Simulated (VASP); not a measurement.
# CaF2 (Fm-3m) in VASP: single point with PBE

Aim: the single point of CaF2 with PBE.

Program: VASP 6.6.1. These are calculated values, not measurements. Logs are shortened: lines on timing, memory, paths and dates and some standing lists are left out, and cuts for length are marked.

### Step 1. Starting point

It takes space group Fm-3m (No. 225, cubic). Conventional cell: a = 5.460 Å, b = 5.460 Å, c = 5.460 Å, α = 90.00°, β = 90.00°, γ = 90.00°. Around Ca (site symmetry m-3m) lie 8 F at 2.36 Å. Around F (site symmetry -43m) lie 4 Ca at 2.36 Å.

The cell was built by a generator and needn't be a form met in nature.

### Step 2. Single point, PBE

Contents of INCAR:

```
SYSTEM = CaF2
ALGO = Normal
EDIFF = 1E-7
ENCUT = 520
GGA = PE
ISIF = 2
ISMEAR = 0
LASPH = .TRUE.
LCHARG = .TRUE.
LELF = .TRUE.
LREAL = .FALSE.
LVHAR = .TRUE.
LWAVE = .FALSE.
NBANDS = 19
NELM = 60
PREC = Accurate
SIGMA = 0.01
```

Contents of KPOINTS:

```
k-points
0
G
  10 10 10
  0 0 0
```

Contents of POSCAR:

```
CaF2
1.0
    0.0000000000      2.7300000000      2.7300000000
    2.7300000000      0.0000000000      2.7300000000
    2.7300000000      2.7300000000      0.0000000000
Ca F
1 2
Direct
    0.0000000000      0.0000000000      0.0000000000
    0.2500000000      0.2500000000      0.2500000000
    0.7500000000      0.7500000000      0.7500000000
```

Potentials or basis: VASP PAW PBE potentials, release 64 (Ca_sv, F).

The run is started by

```console
$ cat potpaw_PBE.64/Ca_sv/POTCAR potpaw_PBE.64/F/POTCAR > POTCAR
$ mpirun -np 1 vasp_std > vasp.out
```

OUTCAR:

```text
SYSTEM = CaF2
   EDIFF = 1E-7
   ENCUT = 520
   GGA = PE
   ISIF = 2
   ISMEAR = 0
   LASPH = .TRUE.
   LREAL = .FALSE.
   NELM = 60
   PREC = Accurate

 ion  position               nearest neighbor table
   1  0.000  0.000  0.000-   3 2.36   3 2.36   3 2.36   2 2.36   3 2.36   2 2.36   2 2.36   2 2.36

   2  0.250  0.250  0.250-   1 2.36   1 2.36   1 2.36   1 2.36
   3  0.750  0.750  0.750-   1 2.36   1 2.36   1 2.36   1 2.36

  LATTYP: Found a face centered cubic cell.
 ALAT       =     5.4600000000

  Lattice vectors:

 A1 = (   0.0000000000,   2.7300000000,   2.7300000000)
 A2 = (   2.7300000000,   0.0000000000,   2.7300000000)
 A3 = (   2.7300000000,   2.7300000000,   0.0000000000)

Analysis of symmetry for initial positions (statically):
=====================================================================
 Subroutine PRICEL returns:
 Original cell was already a primitive cell.

 Routine SETGRP: Setting up the symmetry group for a
 face centered cubic supercell.

 Subroutine GETGRP returns: Found 48 space group operations
 (whereof 48 operations were pure point group operations)
 out of a pool of 48 trial point group operations.

The static configuration has the point symmetry O_h .

Analysis of symmetry for dynamics (positions and initial velocities):
=====================================================================
 Subroutine PRICEL returns:
 Original cell was already a primitive cell.

 Routine SETGRP: Setting up the symmetry group for a
 face centered cubic supercell.

 Subroutine GETGRP returns: Found 48 space group operations
 (whereof 48 operations were pure point group operations)
 out of a pool of 48 trial point group operations.

The dynamic configuration has the point symmetry O_h .

 Subroutine INISYM returns: Found 48 space group operations
 (whereof 48 operations are pure point group operations),
 and found     1 'primitive' translations

----------------------------------------------------------------------------------------

                                     Primitive cell

  volume of cell :      40.6928

  direct lattice vectors                    reciprocal lattice vectors
     0.000000000  2.730000000  2.730000000    -0.183150183  0.183150183  0.183150183
     2.730000000  0.000000000  2.730000000     0.183150183 -0.183150183  0.183150183
     2.730000000  2.730000000  0.000000000     0.183150183  0.183150183 -0.183150183

  length of vectors
     3.860803025  3.860803025  3.860803025     0.317225423  0.317225423  0.317225423

  position of ions in fractional coordinates (direct lattice)
     0.000000000  0.000000000  0.000000000
     0.250000000  0.250000000  0.250000000
     0.750000000  0.750000000  0.750000000

  ion indices of the primitive-cell ions
   primitive index   ion index
                 1           1
                 2           2
                 3           3

----------------------------------------------------------------------------------------

 KPOINTS: k-points

Automatic generation of k-mesh.
 Grid dimensions read from file:
 generate k-points for:   10   10   10

 Generating k-lattice:

  Cartesian coordinates                     Fractional coordinates (reciprocal lattice)
    -0.018315018  0.018315018  0.018315018     0.100000000  0.000000000  0.000000000
     0.018315018 -0.018315018  0.018315018     0.000000000  0.100000000  0.000000000
     0.018315018  0.018315018 -0.018315018     0.000000000  0.000000000  0.100000000

  Length of vectors
     0.031722542  0.031722542  0.031722542

  Shift w.r.t. Gamma in fractional coordinates (k-lattice)
     0.000000000  0.000000000  0.000000000

 Subroutine IBZKPT returns following result:
 ===========================================

 Found     47 irreducible k-points:

 Following reciprocal coordinates:
            Coordinates               Weight
  0.000000  0.000000  0.000000      1.000000
  0.100000  0.000000  0.000000      8.000000
  0.200000  0.000000  0.000000      8.000000
  0.300000  0.000000  0.000000      8.000000
  0.400000  0.000000  0.000000      8.000000
  0.500000  0.000000  0.000000      4.000000
[... 16 lines left out ...]
  0.300000  0.300000  0.000000      6.000000
  0.400000  0.300000  0.000000     24.000000
 [... further k-points ...]
   k-points           NKPTS =     47   k-points in BZ     NKDIM =     47   number of bands    NBANDS=     19
   number of dos      NEDOS =    301   number of ions     NIONS =      3
   total plane-waves  NPLWV =  27000
   dimension x,y,z NGX =    30 NGY =   30 NGZ =   30
   dimension x,y,z NGXF=    60 NGYF=   60 NGZF=   60
   ions per type =               1   2
   NGX,Y,Z   is equivalent  to a cutoff of  12.92, 12.92, 12.92 a.u.
   NGXF,Y,Z  is equivalent  to a cutoff of  25.84, 25.84, 25.84 a.u.
 SYSTEM =  CaF2
   PREC   = accura    normal or accurate (medium, high low for compatibility)
   ISTART =      0    job   : 0-new  1-cont  2-samecut
   ICHARG =      2    charge: 1-file 2-atom 10-const
   ISPIN  =      1    spin polarized calculation?
   LNONCOLLINEAR =      F non collinear calculations
   LSORBIT =      F    spin-orbit coupling
   LASPH  =      T    aspherical Exc in radial PAW
   ENCUT  =  520.0 eV  38.22 Ry    6.18 a.u.   7.18  7.18  7.18*2*pi/ulx,y,z
   NELM   =     60;   NELMIN=  2; NELMDL= -5     # of ELM steps
   EDIFF  = 0.1E-06   stopping-criterion for ELM
   LREAL  =      F    real-space projection
   EDIFFG = 0.1E-05   stopping-criterion for IOM
   NSW    =      0    number of steps for IOM
   IBRION =     -1    ionic relax: 0-MD 1-quasi-New 2-CG
   NFREE  =      0    steps in history (QN), initial steepest desc. (CG)
   ISIF   =      2    stress and relaxation
   ISYM   =      2    0-nonsym 1-usesym 2-fastsym
   POTIM  = 0.5000    time-step for ionic-motion
   TEBEG  =    0.0;   TEEND  =   0.0 temperature during run
   PSTRESS=    0.0 pullay stress
   NELECT =      24.0000    total number of electrons
   NUPDOWN=      -1.0000    fix difference up-down
   EMIN   =  10.00;   EMAX   =-10.00  energy-range for DOS
   EFERMI =   0.00;   METHOD = LEGACY
   ISMEAR =     0;   SIGMA  =   0.01  broadening in eV -4-tet -1-fermi 0-gaus
   EFERMI_NEDOS =   21; number of points for ismear=-14 and -15
   IALGO  =     38    algorithm
   IMIX   =      4    mixing-type and parameters
     AMIX     =   0.40;   BMIX     =  1.00
     AMIX_MAG =   1.60;   BMIX_MAG =  1.00
  volume/ion in A,a.u.               =      13.56        91.54
  Fermi-wavevector in a.u.,A,eV,Ry     =   1.372901  2.594407 25.645044  1.884858
  Thomas-Fermi vector in A             =   2.498466
   LORBIT       =      0    0 simple, 1 ext, 2 COOP (PROOUT), +10 PAW based schemes
   GGA     = PE    functional components
   LHFCALC =     F    Hartree Fock is set to
   AEXX    =    0.0000 exact exchange contribution
   IVDW    =     0    specifies the selected vdW correction
   LEPSILON=     F    determine dielectric tensor
   LRPA    =     F    only Hartree local field effects (RPA)
 non-spin polarized calculation
 Gauss-broadening in eV      SIGMA  =   0.01
  energy-cutoff  :      520.00
  volume of cell :       40.69
 maximum number of plane-waves:      1109
 NGX is ok and might be reduce to    30
   NGX = 15   NGY = 15   NGZ = 15

 number of electron      23.9999987 magnetization

 Free energy of the ion-electron system (eV)
  ---------------------------------------------------
  ext. energy  EPLUGINS =         0.00000000
  ---------------------------------------------------
  free energy    TOTEN  =       -17.32812747 eV

  energy without entropy =      -17.32812747  energy(sigma->0) =      -17.32812747

 E-fermi :  -0.7582     XC(G=0):  -9.6369

 val. band max:       -0.9617956205   @ k =   0.5000   0.5000   0.0000
 cond. band min:       6.3225452006   @ k =   0.0000   0.0000   0.0000
 fundamental gap:      7.2843408211
 Fermi energy:        -0.7582361733

 k-point     1 :       0.0000    0.0000    0.0000
  band No.  band energies     occupation
      1     -36.9829      2.00000
      2     -20.8986      2.00000
      3     -20.1262      2.00000
      4     -17.9220      2.00000
      5     -17.9220      2.00000
      6     -17.9220      2.00000
[... 11 lines left out ...]
     18      10.2726      0.00000
     19      15.9933      0.00000

 k-point     2 :       0.1000    0.0000    0.0000
  band No.  band energies     occupation
      1     -36.9797      2.00000
      2     -20.9260      2.00000
      3     -20.1508      2.00000
      4     -17.9261      2.00000
      5     -17.9261      2.00000
      6     -17.8777      2.00000
[... 11 lines left out ...]
     18      10.2465      0.00000
     19      15.5057      0.00000

 k-point     3 :       0.2000    0.0000    0.0000
  band No.  band energies     occupation
      1     -36.9713      2.00000
      2     -20.9814      2.00000
      3     -20.2324      2.00000
      4     -17.9366      2.00000
      5     -17.9366      2.00000
      6     -17.7573      2.00000
[... 11 lines left out ...]
     18      10.1781      0.00000
     19      14.5085      0.00000

 k-point     4 :       0.3000    0.0000    0.0000
  band No.  band energies     occupation
      1     -36.9609      2.00000
      2     -21.0222      2.00000
      3     -20.3620      2.00000
      4     -17.9495      2.00000
      5     -17.9495      2.00000
      6     -17.6034      2.00000
[... 11 lines left out ...]
     18      10.0940      0.00000
     19      13.5401      0.00000

 k-point     5 :       0.4000    0.0000    0.0000
  band No.  band energies     occupation
      1     -36.9525      2.00000
      2     -21.0289      2.00000
      3     -20.4933      2.00000
      4     -17.9600      2.00000
      5     -17.9600      2.00000
      6     -17.4765      2.00000
[... 11 lines left out ...]
     18      10.0261      0.00000
     19      12.9268      0.00000

 k-point     6 :       0.5000    0.0000    0.0000
  band No.  band energies     occupation
      1     -36.9493      2.00000
      2     -21.0224      2.00000
      3     -20.5522      2.00000
      4     -17.9639      2.00000
      5     -17.9639      2.00000
      6     -17.4277      2.00000
[... 11 lines left out ...]
     18      10.0003      0.00000
     19      12.7646      0.00000

 k-point     7 :       0.1000    0.1000    0.0000
  band No.  band energies     occupation
      1     -36.9787      2.00000
      2     -20.9361      2.00000
      3     -20.1563      2.00000
      4     -17.9321      2.00000
      5     -17.9321      2.00000
      6     -17.8547      2.00000
[... 11 lines left out ...]
     18      10.2294      0.00000
     19      15.7344      0.00000

 k-point     8 :       0.2000    0.1000    0.0000
  band No.  band energies     occupation
      1     -36.9720      2.00000
      2     -20.9845      2.00000
      3     -20.2145      2.00000
      4     -17.9442      2.00000
      5     -17.9332      2.00000
      6     -17.7651      2.00000
[... 256 lines left out ...]
 k-point    20 :      -0.4000    0.2000    0.0000
  band No.  band energies     occupation
      1     -36.9448      2.00000
      2     -20.9555      2.00000
      3     -20.7098      2.00000
      4     -17.9782      2.00000
      5     -17.7885      2.00000
      6     -17.5124      2.00000
[... 11 lines left out ...]
     18      11.3617      0.00000
     19      13.2262      0.00000

 k-point    21 :      -0.3000    0.2000    0.0000
  band No.  band energies     occupation
      1     -36.9493      2.00000
      2     -20.9899      2.00000
      3     -20.6027      2.00000
      4     -17.9642      2.00000
      5     -17.7910      2.00000
      6     -17.5817      2.00000
[... 11 lines left out ...]
     18      10.8521      0.00000
     19      13.7465      0.00000

 k-point    22 :      -0.2000    0.2000    0.0000
  band No.  band energies     occupation
      1     -36.9573      2.00000
      2     -21.0201      2.00000
      3     -20.4326      2.00000
      4     -17.9490      2.00000
      5     -17.8539      2.00000
      6     -17.6449      2.00000
[... 11 lines left out ...]
     18      10.3615      0.00000
     19      14.1927      0.00000

 k-point    23 :       0.3000    0.3000    0.0000
  band No.  band energies     occupation
      1     -36.9537      2.00000
      2     -21.1281      2.00000
      3     -20.3277      2.00000
      4     -17.9906      2.00000
      5     -17.9906      2.00000
      6     -17.4776      2.00000
[... 11 lines left out ...]
     18      10.0139      0.00000
     19      15.4680      0.00000

 k-point    24 :       0.4000    0.3000    0.0000
  band No.  band energies     occupation
      1     -36.9470      2.00000
      2     -21.1484      2.00000
      3     -20.4130      2.00000
      4     -18.0026      2.00000
      5     -17.9672      2.00000
      6     -17.4060      2.00000
[... 11 lines left out ...]
     18      10.4768      0.00000
     19      14.9618      0.00000

 [... further k-points ...]
[... 5 lines left out ...]
  --------------------------------------------------------------------------------------
  -------------------------------------------------------------------------------------
  Total        0.6535998      0.6535998      0.6535998      0.0000000     -0.0000000     -0.0000000
  in kB       25.7338383     25.7338383     25.7338383      0.0000000     -0.0000000     -0.0000000
  external PRESSURE =      25.7338383 kB  Pullay stress =       0.0000000 kB

 VOLUME and BASIS-vectors are now :
 -----------------------------------------------------------------------------
  energy-cutoff  :      520.00
  volume of cell :       40.69
      direct lattice vectors                 reciprocal lattice vectors
     0.000000000  2.730000000  2.730000000    -0.183150183  0.183150183  0.183150183
     2.730000000  0.000000000  2.730000000     0.183150183 -0.183150183  0.183150183
     2.730000000  2.730000000  0.000000000     0.183150183  0.183150183 -0.183150183

 POSITION                                       TOTAL-FORCE (eV/Angst)
 -----------------------------------------------------------------------------------
      0.00000      0.00000      0.00000        -0.000000     -0.000000     -0.000000
      1.36500      1.36500      1.36500         0.000000      0.000000      0.000000
      4.09500      4.09500      4.09500        -0.000000     -0.000000     -0.000000
 -----------------------------------------------------------------------------------
    total drift:                                0.000000     -0.000000      0.000000

  FREE ENERGIE OF THE ION-ELECTRON SYSTEM (eV)
  ---------------------------------------------------
  free  energy   TOTEN  =       -17.3281274686 eV

  energy  without entropy=      -17.3281274686  energy(sigma->0) =      -17.32812747
```

Run time: 18 s. Hardware: 1 thread of Intel Xeon 6975P-C (Granite Rapids), shared host; peak memory 0.18 GiB.

What came out:

```yaml
Free_energy: -17.3281 eV
Pressure: 2.6 GPa
Band_gap_on_the_k_mesh: 7.28 eV, indirect (least direct gap 7.54 eV)
```
